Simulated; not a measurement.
The numbers come from plane-wave PAW DFT: a composed functional ({exchange: {rpbe: 0.31, rpw86: 0.69}, correlation: pbesol}), no spin polarisation, 420 eV, 8×8×6 Γ-centred k points, gaussian occupations (width 0.042 eV). Nothing was relaxed.

Computed maps in the lattice plane spanned by a (left to right, 4.76 Å, 14 points from zero) and b (bottom to top, 4.76 Å, 14 points from zero), 60° apart, at height 0.250 along c. The fields are smooth PAW ones with compensation charges, not the true ones near nuclei.

Valence density. Digits on a logarithmic scale: 0 up to 0.03 e/Å³, each further digit a factor of 1.6, 9 from 1.3 e/Å³ up:
```
11234566665432
22234568986543
32234579999754
43334569999965
54554568999986
56777656999996
66999966689986
56999996566766
56999999655555
44799999744444
33579999753333
22357999753222
12234666643221
11234556554321
```

ELF. Ten even steps from '0' (0.00) to '9' (0.82):
```
22345544445543
32345543334554
43345542002455
43334542000245
43223443000034
42333244300034
32455423432234
42578752444444
42479974245555
43358985334555
43235775323444
33323454323333
22333222233322
12344443444432
```

Question: The cell is LiAgSn. Which atoms lie within 0.2 Å of this plane, and where (fractions of a and b)?

Answer: Ag at (0.33, 0.33), Sn at (0.67, 0.67). The whole cell:
```
Li Ag Sn
1.0
     2.38127    4.12448    0.00000
    -2.38127    4.12448    0.00000
     0.00000    0.00000    6.15557
Li Ag Sn
2 2 2
Direct
  0.00000 0.00000 0.00000
  0.00000 0.00000 0.50000
  0.33330 0.33340 0.25000
  0.66660 0.66670 0.75000
  0.66670 0.66660 0.25000
  0.33340 0.33330 0.75000
```

Origin: a known structure type with other elements, at an estimated volume, so it need not be a known compound.

Run time: the run behind this (6 atoms in its input) took 61 s on one thread (processor not recorded). The program was a development build.
